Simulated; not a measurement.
## Zone-centre phonons of Ga2AsN at 25 GPa: input and output

Method: DFT PBE, scalar-relativistic, plane waves, PAW.

Launched with:
```bash
dft run input.yaml --threads 2 --pin off --max-ram 6144MiB --backend cpu --events-out ev --progress --plain --runs-dir out
```

Input (bare energies are in eV):
```yaml
crystal:
  lattice:
    - [1.6814512404, 0.9707863263, 5.8385304558]
    - [-1.6814512404, 0.9707863263, 5.8385304558]
    - [0.0, -1.9415726526, 5.8385304558]
  atoms:
    - { symbol: Ga, position: [-0.0185108178, -0.0185108178, -0.0185108178] }
    - { symbol: Ga, position: [0.5139232915, 0.5139232915, 0.5139232915] }
    - { symbol: As, position: [0.3811517512, 0.3811517512, 0.3811517512] }
    - { symbol: "N", position: [0.8734357751, 0.8734357751, 0.8734357751] }
basis:
  ecutwfc: 420
kpoints:
  mp_grid: { grid: [12, 12, 12] }
hamiltonian:
  xc: pbe
scf:
  occupations: { method: fermi_dirac, width: 0.15 }
output:
  eigenvalues: true
phonons:
  method: dfpt
  eigenvectors: true
```

Results section of the output:
```
--- Phonons (Γ-DFPT): 8 representative perturbations + reference, on 476 of 1728 k-points (Σ response iterations 31) ---
  k mesh reduced under 2 symmetry operations, with k and −k counted as one. Each operation leaves every solved perturbation unchanged. A smaller set is not used because it would not reduce the number of displacements ...
  ASR residual: 2.581e-4 → 0.000e0 eV/Å²; symmetrization residual: 1.851e-5 eV/Å²
  ASR residual per site (eV/Å²): 4.23e-5 3.69e-5 5.24e-5 2.58e-4
  Γ frequencies (cm⁻¹): 0.00 0.00 0.00 44.34 44.34 262.50 302.32 302.32 332.74 489.16 489.16 628.43
  non-analytic LO–TO correction: not included (Born effective charges unavailable; polar crystals: no LO–TO splitting at Γ)
```

The run took 10 min on 2 threads of Oxide Virtual Turin-like Processor (Zen 5), with other jobs on the host, peak memory 2.8 GiB.

The cell was built by swapping an element in a database structure (itself possibly hypothetical) and relaxing; it need not be the stable form of this composition. In a metal, frequencies and elastic constants depend on the k mesh and the smearing, soft modes and shear constants most.